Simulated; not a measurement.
A relaxed cell of WF4 is given with its symmetry left out. The cell was found from a structure generator's guess, not taken from experiment.

Theory: DFT PBE, scalar-relativistic, plane waves, PAW. Cutoff 420 eV, Γ-centred mesh, Gaussian smearing, no spin polarisation.

```
W F
1.0
    -3.61292    3.61292    5.50344
     3.61292   -3.61292    5.50344
     3.61292    3.61292   -5.50344
W F
2 8
Direct
  0.00000 0.50000 0.50000
  0.50000 0.00000 0.50000
  0.99039 0.49039 0.24482
  0.75443 0.25443 0.24482
  0.00961 0.50961 0.75518
  0.50961 0.75443 0.50000
  0.24557 0.74557 0.75518
  0.74557 0.99039 0.50000
  0.49039 0.24557 0.50000
  0.25443 0.00961 0.50000
```

Energies over the elements count from the elements' standard structures at the same level (F₂ as a molecule), with no fitted energy shifts.

**Question.** What space group does it have?

**Answer.** I4/mcm (No. 140). Conventional cell: a = 7.226 Å, c = 11.007 Å. W is surrounded by 4 F at 1.84 Å; F is surrounded by 1 W at 1.84 Å.

**Question.** How far does it lie from the elements in energy?

**Answer.** −2.119 eV/atom.

**Question.** Is it a metal?

**Answer.** No, the gap on the 6×6×6 mesh is 1.25 eV.

**Question.** From what recipe could a structure generator have reached it?

**Answer.** One such recipe: species swapped into a database cell of CoF4 (I4/mcm, No. 140). Other recipes can lead to the same cell.

The last run used a 6×6×6 mesh for its 10-atom cell and Gaussian smearing of 0.02 eV. No dispersion correction is applied, so the spacing and binding between layers, chains or molecules are poorly described. Spin–orbit coupling, which can matter for W, is left out. Kohn–Sham gaps at this level usually fall short of measured ones. A structure relaxed within its symmetry needn't be a true minimum. Another cell of the same search, in P-1, lies 222 meV/atom lower, so this cell isn't the stable form at this level.

Run times: 4 of the runs behind this (PBE cell relaxation; inputs of 10 atoms) needed 70 s to 11 min of wall time each, on 1 to 4 threads of Arm Neoverse N1. Launch command of the longest: `dft run input.yaml --threads 1 --pin off --max-ram 2560MiB --backend cpu --events-out ev --progress --plain --runs-dir out`. The hosts were shared, so the times are rough. The program was a development build.
